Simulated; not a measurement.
All numbers below come from an electronic-structure code, DFT PBE, scalar-relativistic, plane waves, PAW. All cells share a 420 eV cutoff and Γ-centred k meshes spaced about 0.3 Å⁻¹ or finer (0.25 for metals, 2π included). No spin polarisation in the final relaxations.

All energies are static (0 K, no zero-point motion). All come from trial cells, and lower structures may exist.

Task: These unrelaxed guesses for Sb₂S₅ are each relaxed within their symmetry. Order them by the energy at which they end, lowest first.
A.

```
Sb S
1.0
     6.73326   -2.00210    0.00000
     6.73326    2.00210    0.00000
    -5.95304    0.00000    7.78322
Sb S
2 5
Direct
  0.37050 0.37050 0.09811
  0.62950 0.62950 0.90189
  0.58146 0.58146 0.37375
  0.41854 0.41854 0.62625
  0.00000 0.00000 0.50000
  0.18148 0.18148 0.09993
  0.81852 0.81852 0.90007
```

B.

```
Sb S
1.0
     5.18486   -4.09648    0.00000
     5.18486    4.09648    0.00000
    -2.32724    0.00000    4.57450
Sb S
2 5
Direct
  0.31837 0.31837 0.64140
  0.68163 0.68163 0.35860
  0.00000 0.00000 0.00000
  0.85460 0.32992 0.75896
  0.67008 0.14540 0.24104
  0.14540 0.67008 0.24104
  0.32992 0.85460 0.75896
```

C.

```
Sb S
1.0
     3.42899   -3.08374    0.00000
     3.42899    3.08374    0.00000
    -2.39951    0.00000    7.29815
Sb S
2 5
Direct
  0.21720 0.21720 0.26960
  0.78280 0.78280 0.73040
  0.02500 0.35300 0.93400
  0.64700 0.97500 0.06600
  0.40900 0.77100 0.32300
  0.22900 0.59100 0.67700
  0.79900 0.20100 0.50000
```

D.

```
Sb S
1.0
     1.95000    1.12583   12.86667
    -1.95000    1.12583   12.86667
     0.00000   -2.25167   12.86667
Sb S
2 5
Direct
  0.37700 0.37700 0.37700
  0.62300 0.62300 0.62300
  0.75200 0.75200 0.75200
  0.24800 0.24800 0.24800
  0.00000 0.00000 0.00000
  0.47340 0.47340 0.47340
  0.52660 0.52660 0.52660
```

Result: A (ends in C2/m, 0 meV/atom), D (ends in R-3m, 13 meV/atom), B (ends in C2/m, 42 meV/atom), C (ends in C2, 66 meV/atom).

For metals, differences of a few meV/atom aren't resolved. No dispersion correction is applied, so the spacing and binding between layers, chains or molecules are poorly described (C2/m at 33.4 Å³/atom, R-3m, C2/m at 23.4 Å³/atom), and this can change margins and order among such cells. Spin–orbit coupling, which can matter for Sb, is left out. Cells relaxed within their symmetry can be saddle points. Some types were kept out of the candidates beforehand, so the set may lack a known form.

Run times: 8 of the runs behind this (PBE cell relaxation; inputs of 7 atoms) took 39 s to 12 min of wall time each (median 69 s), on one thread of Intel Xeon Platinum 8259CL (Skylake/Cascade Lake). Launch command: `dft run input.yaml --threads 1 --pin off --max-ram 2560MiB --backend cpu --events-out ev --progress --plain --runs-dir out`. The hosts were shared with other jobs. The program was a development build.
